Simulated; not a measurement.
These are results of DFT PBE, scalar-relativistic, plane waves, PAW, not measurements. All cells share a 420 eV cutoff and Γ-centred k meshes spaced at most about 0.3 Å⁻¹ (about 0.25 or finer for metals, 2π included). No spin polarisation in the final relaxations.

Temperature and zero-point effects are left out. All come from trial cells, and lower structures may exist.

Question: Order these relaxed structures of Mo₃Ru by energy, lowest first, with the energy over the lowest of them.
A.

```xyz
4
Lattice="-2.5733 2.5733 2.5733 2.5733 -2.5733 2.5733 2.5733 2.5733 -2.5733" Properties=species:S:1:pos:R:3 pbc="T T T"
Mo    2.5733    0.0000    0.0000
Mo    0.0000    2.5733    0.0000
Mo    0.0000    0.0000    2.5733
Ru    0.0000    0.0000    0.0000
```

B.

```xyz
4
Lattice="0.0000 3.1327 3.1327 3.1327 0.0000 3.1327 3.1327 3.1327 0.0000" Properties=species:S:1:pos:R:3 pbc="T T T"
Mo    3.1327    3.1327    3.1327
Mo    1.5663    1.5663    1.5663
Mo    4.6990    4.6990    4.6990
Ru    0.0000    0.0000    0.0000
```

C.

```xyz
4
Lattice="3.9485 0.0000 0.0000 0.0000 3.9485 0.0000 0.0000 0.0000 3.9485" Properties=species:S:1:pos:R:3 pbc="T T T"
Mo    0.0000    0.0000    1.9743
Mo    0.0000    1.9743    0.0000
Mo    1.9743    0.0000    0.0000
Ru    1.9743    1.9743    1.9743
```

Answer: B (0 meV/atom), C (42 meV/atom), A (864 meV/atom). Forms: B BiF3 (D0_3) type, Fm-3m; C Cu3Au (L1_2) type, Pm-3m; A Im-3m. Counting all near atoms (those within 1.25 times the shortest distance at each site; a plus sign parts nearer from farther groups): B has Mo 8+6, Ru 8+6; C has Mo 12, Ru 12; A has Mo 6, Ru 6. Even the lowest lies +0.17 eV/atom against the elements.

Cells relaxed within their symmetry can be saddle points. Some structure types and database cells were kept out of the candidates from the start, so a known form may be missing.

Timing: 3 of the runs behind this (PBE cell relaxation; inputs of 4 atoms) took 66 to 89 s of wall time each, on one thread of Intel Xeon at 2.5 GHz (Skylake/Cascade Lake). Launch command: `dft run input.yaml --threads 1 --pin off --max-ram 2560MiB --backend cpu --events-out ev --progress --plain --runs-dir out`. The hosts were shared, and the program was a development build.
